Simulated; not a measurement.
Below is a relaxed structure of Si₅GeC₆. The cell was found from a structure generator's guess, not taken from experiment.

Computed with an electronic-structure code, DFT PBE, scalar-relativistic, plane waves, PAW. Cutoff 420 eV, Γ-centred mesh, Gaussian smearing, no spin polarisation.

```yaml
crystal:
  lattice:
    - [2.20870, -6.62353, 0.00000]
    - [2.20870, 6.62353, 0.00000]
    - [0.00000, 0.00000, 4.41717]
  atoms:
    - { symbol: Si, position: [0.33184, 0.66816, 0.00000] }
    - { symbol: Si, position: [0.66816, 0.33184, 0.00000] }
    - { symbol: Si, position: [0.83243, 0.16757, 0.50000] }
    - { symbol: Si, position: [0.00000, 0.00000, 0.00000] }
    - { symbol: Si, position: [0.16757, 0.83243, 0.50000] }
    - { symbol: Ge, position: [0.50000, 0.50000, 0.50000] }
    - { symbol: C, position: [0.84436, 0.67178, 0.75847] }
    - { symbol: C, position: [0.00000, 0.50000, 0.25252] }
    - { symbol: C, position: [0.15564, 0.32822, 0.75847] }
    - { symbol: C, position: [0.32822, 0.15564, 0.24153] }
    - { symbol: C, position: [0.50000, 0.00000, 0.74748] }
    - { symbol: C, position: [0.67178, 0.84436, 0.24153] }
```

Energies over the elements count from the elements' standard structures at the same level, with no fitted energy shifts.

Question: Find its symmetry and describe it.

Answer: C222 (No. 21), with Si and Ge ordered on zinc blende sites. Conventional cell: a = 4.417 Å, b = 13.247 Å, c = 4.417 Å. Around Si on a site of symmetry 2 lie 4 C at 1.90–1.91 Å; around Si on a second site of symmetry 2 lie 4 C at 1.90 Å; Ge has 4 C at 1.98 Å; C on a site of symmetry 1 is surrounded by 3 Si at 1.89–1.90 Å and 1 Ge at 1.98 Å; 2 more sites not described.

Question: How far does it lie from the elements in energy?

Answer: −0.092 eV/atom. A negative formation energy is needed for stability but isn't enough: competing phases decide.

Question: Is it a metal?

Answer: No, the gap on the 6×6×6 mesh is 1.47 eV.

The last run used a 6×6×6 mesh for its 12-atom cell and Gaussian smearing of 0.02 eV. Kohn–Sham gaps at this level usually fall short of measured ones. The reference form of C is held partly by dispersion forces, which this level lacks. A structure relaxed within its symmetry needn't be a true minimum.

Wall time of the runs with 12 atoms in the input, where recorded: PBE single point, 7.3 s; PBE cell relaxation (2 runs), 58 to 60 s each. They ran on 4 threads of Intel Xeon at 2.5 GHz (Skylake/Cascade Lake). Launch command: `dft run input.yaml --threads 4 --pin off --max-ram 8192MiB --backend cpu --events-out ev --progress --plain --runs-dir out`. Each time covers all that its run computed. The hosts were shared with other jobs. The program was a development build.
